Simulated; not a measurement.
# ZnCl₂, a known structure type with other elements, at an estimated volume

```yaml
crystal:
  lattice:
    - [3.70253, 0.00000, 0.00000]
    - [-1.85127, 3.20649, 0.00000]
    - [0.00000, -2.13766, 5.84945]
  atoms:
    - { symbol: Zn, position: [0.00000, 0.00000, 0.00000] }
    - { symbol: Cl, position: [0.25000, 0.50000, 0.75000] }
    - { symbol: Cl, position: [0.75000, 0.50000, 0.25000] }
```

The numbers come from plane-wave PAW DFT: PBE, no spin polarisation, 420 eV, 8×8×8 Γ-centred k points, fermi-dirac occupations (width 0.1 eV). Nothing was relaxed.

(1) What is the formation energy?

(2) Which atom feels the largest force, and which way?

(3) What is the band gap?

(4) Which orbitals make up the band edges?

(5) Describe some of the short contacts.

(6) Give the Bader charges.

(7) Is the cell too large or too small?

Origin: a known structure type with other elements, at an estimated volume, so it need not be a known compound.

Answers

(1) -1.06 eV an atom against the elements' usual phases (free molecules for gases, crystals otherwise, with no correction for O₂ or N₂), so it is bound against them; other compounds may still compete. Relaxing would lower it.

(2) The largest is on Cl2 (and as large on other atoms): 0.95 eV/Å, components (0.00, 0.00, 0.95). It makes 56° with the line to a nearest neighbour, Zn1 at 2.59 Å.

(3) The gap is 3.38 eV, indirect (the least direct gap found is 3.48 eV).

(4) Within 0.7 eV of the edges, the states project mainly on Cl p (95 %) below the gap and on Zn s (61 %) and Cl p (28 %) above it.

(5) Zn–Cl at 2.59 Å: least valence density 0.26 e/Å³ and ELF 0.19 there. Both are smooth PAW fields, read partly inside the augmentation spheres.

(6) Bader charges in e: Zn +1.14, Cl -0.57. In the mean Zn gives up most and Cl takes most.

(7) The pressure is -4.3 GPa (compression positive), so with the atoms held at these fractions the cell would first shrink; the forces are large, so a full relaxation may end otherwise.

Timing: the run behind this (3 atoms in its input) took 33 s (wall time) on one thread (processor not recorded). The program was a development build.
